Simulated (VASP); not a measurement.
# MoS2 in VASP: single point with PBEsol+D4

Aim: the single point of MoS2 with PBEsol+D4.

Everything below comes from runs of VASP 6.6.1. Logs are shortened: lines on timing, memory, paths and dates and some standing lists are left out, and cuts for length are marked.

## (1) The structure

The cell holds a slab with vacuum, 3 atoms: a = 3.125 Å, b = 3.125 Å, c = 25.083 Å, α = 90.00°, β = 90.00°, γ = 120.00°.

The cell was built by a generator and needn't be a form met in nature.

## (2) Single point, PBEsol+D4

INCAR reads:

```
ALGO     = Normal         # electronic algorithm
DIPOL    = 0.5 0.5 0.623
EDIFF    = 1E-6           # SCF threshold, eV
ENCUT    = 520            # plane-wave cutoff, eV
GGA      = PS             # functional
IDIPOL   = 3            
ISIF     = 2              # what is computed and relaxed
ISMEAR   = 0              # smearing method
IVDW     = 13             # dispersion correction
LASPH    = True           # aspherical terms in the spheres
LCHARG   = True           # write CHGCAR
LDIPOL   = True         
LELF     = True           # ELF
LREAL    = False          # projectors in reciprocal space
LVACPOTAV= True         
LVHAR    = True         
LWAVE    = False          # write WAVECAR
NBANDS   = 20             # bands
NELM     = 100            # most SCF steps
PREC     = Accurate       # precision mode
SIGMA    = 0.04           # smearing width, eV
```

KPOINTS reads:

```
k-points
0
Gamma
  12 12 1
```

POSCAR reads:

```
MoS2
1.0
    3.1251716797      0.0000000000      0.0000000000
   -1.5625858399      2.7064780658      0.0000000000
    0.0000000000      0.0000000000     25.0826816454
S Mo
2 1
Direct
    0.6666666667      0.3333333333      0.5583614033
    0.6666666667      0.3333333333      0.6864418449
    0.3333333333      0.6666666667      0.6245397575
```

Potentials or basis: VASP PAW PBE potentials, release 64 (S, Mo_sv).

Launch:

```bash
> cat potpaw_PBE.64/S/POTCAR potpaw_PBE.64/Mo_sv/POTCAR > POTCAR
> mpirun -np 1 vasp_std > vasp.out
```

OUTCAR:

```text
EDIFF = 1E-6
   ENCUT = 520
   GGA = PS
   ISIF = 2
   ISMEAR = 0
   IVDW = 13
   LASPH = True
   LREAL = False
   NELM = 100
   PREC = Accurate

 ion  position               nearest neighbor table
   1  0.667  0.333  0.558-   3 2.45   3 2.45   3 2.45
   2  0.667  0.333  0.686-   3 2.38   3 2.38   3 2.38
   3  0.333  0.667  0.625-   2 2.38   2 2.38   2 2.38   1 2.45   1 2.45   1 2.45

  LATTYP: Found a hexagonal cell.
 ALAT       =     3.1251716797
 C/A-ratio  =     8.0260171972

  Lattice vectors:

 A1 = (   3.1251716797,   0.0000000000,   0.0000000000)
 A2 = (  -1.5625858399,   2.7064780658,   0.0000000000)
 A3 = (   0.0000000000,   0.0000000000,  25.0826816454)

Analysis of symmetry for initial positions (statically):
=====================================================================
 Subroutine PRICEL returns:
 Original cell was already a primitive cell.

 Routine SETGRP: Setting up the symmetry group for a
 hexagonal supercell.

 Subroutine GETGRP returns: Found  6 space group operations
 (whereof  6 operations were pure point group operations)
 out of a pool of 24 trial point group operations.

The static configuration has the point symmetry C_3v.

Analysis of symmetry for dynamics (positions and initial velocities):
=====================================================================
 Subroutine PRICEL returns:
 Original cell was already a primitive cell.

 Routine SETGRP: Setting up the symmetry group for a
 hexagonal supercell.

 Subroutine GETGRP returns: Found  6 space group operations
 (whereof  6 operations were pure point group operations)
 out of a pool of 24 trial point group operations.

The dynamic configuration has the point symmetry C_3v.

 Subroutine INISYM returns: Found  6 space group operations
 (whereof  6 operations are pure point group operations),
 and found     1 'primitive' translations

----------------------------------------------------------------------------------------

                                     Primitive cell

  volume of cell :     212.1546

  direct lattice vectors                    reciprocal lattice vectors
     3.125171680  0.000000000  0.000000000     0.319982421  0.184741937  0.000000000
    -1.562585840  2.706478066  0.000000000     0.000000000  0.369483874  0.000000000
     0.000000000  0.000000000 25.082681645     0.000000000  0.000000000  0.039868145

  length of vectors
     3.125171680  3.125171680 25.082681645     0.369483874  0.369483874  0.039868145

[... 81 lines left out ...]
   NFREE  =      0    steps in history (QN), initial steepest desc. (CG)
   ISIF   =      2    stress and relaxation
   ISYM   =      2    0-nonsym 1-usesym 2-fastsym
   POTIM  = 0.5000    time-step for ionic-motion
   TEBEG  =    0.0;   TEEND  =   0.0 temperature during run
   PSTRESS=    0.0 pullay stress
   NELECT =      26.0000    total number of electrons
   NUPDOWN=      -1.0000    fix difference up-down
   EMIN   =  10.00;   EMAX   =-10.00  energy-range for DOS
   EFERMI =   0.00;   METHOD = LEGACY
   ISMEAR =     0;   SIGMA  =   0.04  broadening in eV -4-tet -1-fermi 0-gaus
   EFERMI_NEDOS =   21; number of points for ismear=-14 and -15
   IALGO  =     38    algorithm
   IMIX   =      4    mixing-type and parameters
     AMIX     =   0.40;   BMIX     =  1.00
     AMIX_MAG =   1.60;   BMIX_MAG =  1.00
  volume/ion in A,a.u.               =      70.72       477.23
  Fermi-wavevector in a.u.,A,eV,Ry     =   0.813171  1.536670  8.996810  0.661247
  Thomas-Fermi vector in A             =   1.922847
   LORBIT       =      0    0 simple, 1 ext, 2 COOP (PROOUT), +10 PAW based schemes
   GGA     = PS    functional components
   LHFCALC =     F    Hartree Fock is set to
   AEXX    =    0.0000 exact exchange contribution
   IVDW    =    13    specifies the selected vdW correction
   LEPSILON=     F    determine dielectric tensor
   LRPA    =     F    only Hartree local field effects (RPA)
 non-spin polarized calculation
 Gauss-broadening in eV      SIGMA  =   0.04
  energy-cutoff  :      520.00
  volume of cell :      212.15
 maximum number of plane-waves:      5741
 NGX is ok and might be reduce to    24
   NGX = 11   NGY = 11   NGZ = 93

 dipolmoment           0.000000      0.000000     -0.003919 electrons x Angstroem

 number of electron      25.9999998 magnetization

 dipolmoment           0.000000      0.000000      0.003042 electrons x Angstroem

 Free energy of the ion-electron system (eV)
  ---------------------------------------------------
  ext. energy  EPLUGINS =         0.00000000
  ---------------------------------------------------
  free energy    TOTEN  =       -23.34762986 eV

  energy without entropy =      -23.34762986  energy(sigma->0) =      -23.34762986

 E-fermi :  -2.3683     XC(G=0):  -3.1427

 val. band max:       -2.6721825647   @ k =   0.3333   0.3333   0.0000
 cond. band min:      -0.9417098672   @ k =   0.1667   0.1667   0.0000
 fundamental gap:      1.7304726975
 Fermi energy:        -2.3682921442

 k-point     1 :       0.0000    0.0000    0.0000
  band No.  band energies     occupation
      1     -63.4079      2.00000
      2     -37.6162      2.00000
      3     -37.3260      2.00000
      4     -37.3260      2.00000
      5     -16.8414      2.00000
      6     -15.6240      2.00000
[... 426 lines left out ...]
     19       4.7770      0.00000
     20       6.9480      0.00000

------------------------ aborting loop because EDIFF is reached ----------------------------------------

  DFT-D4 for vdW energy calculation

  Edisp (eV):   -0.51004

  FORCE on cell =-STRESS in cart. coord.  units (eV):
  Direction    XX          YY          ZZ          XY          YZ          ZX
  --------------------------------------------------------------------------------------
  -------------------------------------------------------------------------------------
  Total      -0.81898    -0.81898    -2.61012     0.00000     0.00000    -0.00000
  in kB      -6.18491    -6.18491   -19.71149     0.00000     0.00000    -0.00000
  external pressure =      -10.69 kB  Pullay stress =        0.00 kB

 VOLUME and BASIS-vectors are now :
 -----------------------------------------------------------------------------
  energy-cutoff  :      520.00
  volume of cell :      212.15
      direct lattice vectors                 reciprocal lattice vectors
     3.125171680  0.000000000  0.000000000     0.319982421  0.184741937  0.000000000
    -1.562585840  2.706478066  0.000000000     0.000000000  0.369483874  0.000000000
     0.000000000  0.000000000 25.082681645     0.000000000  0.000000000  0.039868145

 POSITION                                       TOTAL-FORCE (eV/Angst)
 -----------------------------------------------------------------------------------
      1.56259      0.90216     14.00520         0.000000     -0.000000      1.547556
      1.56259      0.90216     17.21780        -0.000000      0.000000     -0.016053
     -0.00000      1.80432     15.66513         0.000000     -0.000000     -1.531503
 -----------------------------------------------------------------------------------
    total drift:                                0.000000     -0.000000      0.000120

  FREE ENERGIE OF THE ION-ELECTRON SYSTEM (eV)
  ---------------------------------------------------
  free  energy   TOTEN  =       -23.8576733223 eV

  energy  without entropy=      -23.8576733223  energy(sigma->0) =      -23.85767332

 vacuum level on the upper side and lower side of the slab         3.223         3.158
```

Run time: 2.8 min. Hardware: 1 thread of Intel Xeon Platinum 8375C at 2.90GHz (Ice Lake), shared host; peak memory 0.34 GiB.

What came out:

```yaml
Free_energy: -23.8577 eV
Largest_force: 1.548 eV/Å
Band_gap_on_the_k_mesh: 1.73 eV, indirect (least direct gap 1.94 eV)
Dispersion_energy_per_atom: -0.170 eV
Ionisation_potential_of_the_upper_face: 5.90 eV
```

Forces in eV/Å, atoms in the order of the input:
```
S    0.000  0.000  1.548
S    0.000  0.000 -0.016
Mo   0.000  0.000 -1.532
```

Levels at points of the mesh, in eV from the valence-band top:
```tsv
k point	band 9	band 10	band 11	band 12	band 13	band 14	band 15	band 16	band 17	band 18
(0.00, 0.00, 0.00)	-2.42	-2.08	-1.22	-1.22	-0.28	2.79	2.79	3.15	3.15	5.42
(0.50, 0.00, 0.00)	-4.12	-3.04	-2.10	-0.73	-0.70	2.47	2.87	3.81	4.29	6.18
```

Caveat: the PAW data sets were made with another functional, which shifts forces and pressure a little.
